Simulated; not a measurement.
## Ti: energy above lowest point and pressure against volume per atom

Results calculated with a development build, not measured. Equation of state of a cubic crystal from periodic Kohn-Sham density functional theory without spin; pressure corrected for the finite basis.

Cell of the first row (space group Fm-3m, No. 225):
```
cell vectors (Å)
   0.0000     2.0146     2.0146
   2.0146     0.0000     2.0146
   2.0146     2.0146     0.0000
atoms (fractions of the cell vectors)
Ti  0.00000  0.00000  0.00000
```

Settings of every row: formula Ti; structure type fcc; functional PBE; spin treatment none; k mesh 46x46x46; occupation method fermi-dirac; occupation width 0.061225619 eV; wave cutoff 420 eV; datasets soft-1 PAW; density cutoff ratio 4.

Limits: a cubic model structure, not a phase known at ambient conditions.

| row | volume per atom (Å³) | energy above lowest point (meV/atom) | pressure (GPa) |
| --- | --- | --- | --- |
| 1 | 16.353 | 22.74 | 7.348 |
| 2 | 16.701 | 9.74 | 4.663 |
| 3 | 17.048 | ? | ? |
| 4 | 17.396 | 0 | -0.036 |
| 5 | 17.744 | 2.34 | -2.089 |
| 6 | 18.092 | 8.95 | -3.966 |
| 7 | 18.44 | 19.45 | -5.68 |

Question: what energy above lowest point and pressure should row 3 give?

Worked fit of energy above lowest point. Take u = (V_r/V)^(2/3) − 1 with V_r = 17.57 Å³ an atom, which is twice the finite (Eulerian) strain; such expansions in the strain, on which the Birch-Murnaghan equation of state is built, carry the rest volume and the bulk modulus. The shown rows have u = 0.04902, 0.03439, 0.00666, -0.00655, -0.01933, -0.03171. Least squares give energy above lowest point = 0.615 − 178.14 × u + 13008.5 × u² − 3395 × u³ meV/atom; a parabola predicts inner rows, each left out in turn, worse (root mean square 0.069 against 0.012 meV/atom). The rows lie off it by 0.00, 0.00, 0.00, 0.00, 0.01, 0.00. Its lowest point lies at u = 0.0069, or V = 17.39 Å³ an atom, and the curvature there gives the bulk modulus at fixed shape and fractions, B = (4/9)(1 + u)² E″(u)/V = 107 GPa. The withheld row has u = 0.02031, so the fit gives 0.615 − 178.14 × (0.02031) + 13008.5 × (0.02031)² − 3395 × (0.02031)³ = 2.33 meV/atom.

The calculation gave 2.32 meV/atom. The fit lies 0.01 meV/atom (0.044 % of the column's range) above it, one unit of the last digit.

Worked fit of pressure. Take u = (V_r/V)^(2/3) − 1 with V_r = 17.57 Å³ an atom, which is twice the finite (Eulerian) strain; such expansions in the strain, on which the Birch-Murnaghan equation of state is built, carry the rest volume and the bulk modulus. The shown rows have u = 0.04902, 0.03439, 0.00666, -0.00655, -0.01933, -0.03171. Least squares give pressure = −1.0854 + 155.553 × u + 336.47 × u² GPa; a straight line predicts inner rows, each left out in turn, worse (root mean square 0.21 against 0.0017 GPa). The rows lie off it by 0.000, 0.001, -0.002, 0.001, 0.001, 0.000. The pressure vanishes at u = 0.0069, or V = 17.39 Å³ an atom, and there the bulk modulus at fixed shape and fractions is B = −V dP/dV = (2/3)(1 + u) dP/du = 108 GPa. The withheld row has u = 0.02031, so the fit gives −1.0854 + 155.553 × (0.02031) + 336.47 × (0.02031)² = 2.213 GPa.

The calculation gave 2.208 GPa. The fit lies 0.005 GPa (0.038 % of the column's range) above it; its largest miss of a shown row is 0.002 GPa.
